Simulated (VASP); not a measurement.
Runs of VASP 6.6.1 on CaF2. It takes space group P-3m1 (No. 164, trigonal). The conventional cell has a = 3.586 Å, b = 3.586 Å, c = 4.306 Å, α = 90.00°, β = 90.00°, γ = 120.00°. Ca (site symmetry -3m) has 6 F at 2.28 Å as nearest neighbours. Around F (site symmetry 3m) lie 3 Ca at 2.28 Å. The cell was built by a generator and needn't be a form met in nature.

```tsv
level	gap on the mesh (eV)	pressure (GPa)	relaxed volume (Å³/atom)	largest force (eV/Å)
revPBE+D4	6.74	0.1	16.78	-
revPBE+D3	(b)	0.0	15.93	-
revPBE+dDsC	6.76	0.0	(a)	0.01
revPBE+D2	6.80	0.1	(c)	0.01
revPBE	6.66	-0.1	19.15	0.01
revPBE+D3(BJ)	6.74	0.0	15.84	-
```

Alike in all rows: task relaxation of cell and atoms; potentials or basis VASP PAW PBE potentials, release 64 (Ca_sv, F); no spin polarisation; cell relaxed; k mesh 9 × 9 × 6; cutoff (eV) 600; smearing fermi-dirac 0.05 eV.

**Question.** Fill in the values left out.

**Answer.** (a) 16.90; (b) 6.68; (c) 15.48.

Caveats: the PAW data sets were made with another functional, which shifts forces and pressure a little; an odd mesh through Γ misses points on the zone boundary, where band edges often lie; the volume moved by over 15 % at a fixed basis, so the end points are rough (some runs).

Run times: 6 timed runs behind this (inputs of 3 atoms) took 6.1 to 8 min of wall time each (median 6.6 min), on one MPI rank of Intel Xeon 6975P-C (Granite Rapids). For example: revPBE+D2 cell relaxation, 6.1 min; revPBE+D4 cell relaxation, 6.5 min; revPBE cell relaxation, 6.7 min; revPBE+D3 cell relaxation, 8 min. Each time covers all that its run computed. The hosts were shared, so the times are rough.
